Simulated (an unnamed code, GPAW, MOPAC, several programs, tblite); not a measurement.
# SnClI (Janus 2H monolayer) from semi-empirical methods to plane-wave DFT

A free-standing Janus 2H monolayer of SnClI, relaxed with r2SCAN in the unnamed code, was computed with several methods. The sheet's in-plane cell has a = 4.226 Å, b = 4.226 Å (γ = 120.0°), and its outermost atoms lie 3.69 Å apart along the normal. Around Sn lie 3 Cl at 2.92 Å and 3 I at 3.21 Å; around Cl lie 3 Sn at 2.92 Å; around I lie 3 Sn at 3.21 Å. Simulation only: spin-unpolarised, and no claim that this is the phase found in nature.

```yaml
crystal:
  lattice:
    - [4.22595, 0.00000, 0.00000]
    - [-2.11297, 3.65978, 0.00000]
    - [0.00000, 0.00000, 30.45921]
  atoms:
    - { symbol: Sn, position: [0.33333, 0.66667, 0.30069] }
    - { symbol: Cl, position: [0.66667, 0.33333, 0.35337] }
    - { symbol: I, position: [0.66667, 0.33333, 0.23237] }
```
Two periodic directions, a and b.

Gaps and times are for a single point on this cell. Times are rough, from shared hosts (Arm Neoverse V2), and each method has its own mesh and cell size. PM6 (MOPAC), PM7 (MOPAC), GFN1-xTB (tblite), GFN2-xTB (tblite) treat a cluster of cells at its zone centre, which samples few k points: where these miss a band edge, the gap comes out too large for that reason alone. Gaps from k meshes are read at a limited set of points (mesh, symmetry points, PBE's band edges), so each method's own least gap may be somewhat smaller. xTB and the PM methods were fitted mostly to molecules, and can miss a solid's gap by electronvolts. Minimal bases can be far off for gaps. GLLB-SC's gap includes the derivative discontinuity. d marks a direct gap, i an indirect one (no mark: not told apart), a dash a value that wasn't computed or didn't pass its checks.

```json
{"method": "GFN1-xTB (tblite)", "kind": "tight binding", "gap (eV)": "4.10", "atoms computed": "27"}
{"method": "PM7 (MOPAC)", "kind": "semi-empirical", "gap (eV)": "7.29", "atoms computed": "27"}
{"method": "GFN2-xTB (tblite)", "kind": "tight binding", "gap (eV)": "3.88", "atoms computed": "27"}
{"method": "PM6 (MOPAC)", "kind": "semi-empirical", "gap (eV)": "6.39", "atoms computed": "27"}
{"method": "light PBE (260 eV and a coarse mesh)", "kind": "light plane-wave", "gap (eV)": "2.53 i", "atoms computed": "3", "processor time": "5.2 s"}
{"method": "PBE/single zeta (GPAW)", "kind": "small basis", "gap (eV)": "2.64 i", "atoms computed": "3"}
{"method": "PBE", "kind": "semilocal", "gap (eV)": "2.52 i", "atoms computed": "3", "processor time": "26 s"}
{"method": "r2SCAN", "kind": "semilocal", "gap (eV)": "2.72 i", "atoms computed": "3", "processor time": "62 s"}
{"method": "GLLB-SC (GPAW)", "kind": "model potential", "gap (eV)": "4.02", "atoms computed": "3"}
```

Against r2SCAN (2.72 eV) and with closed or daggered gaps left aside, the nearest gap at the points sampled is that of PBE/single zeta (GPAW) (-0.08 eV) and the farthest that of PM7 (MOPAC) (+4.57 eV). r2SCAN is only a yardstick of convenience: semilocal gaps usually lie below measured ones, which GLLB-SC and hybrids aim to mend.

No spin-orbit coupling is included; it can move band edges with weight on the heavy atoms by tenths of an eV.
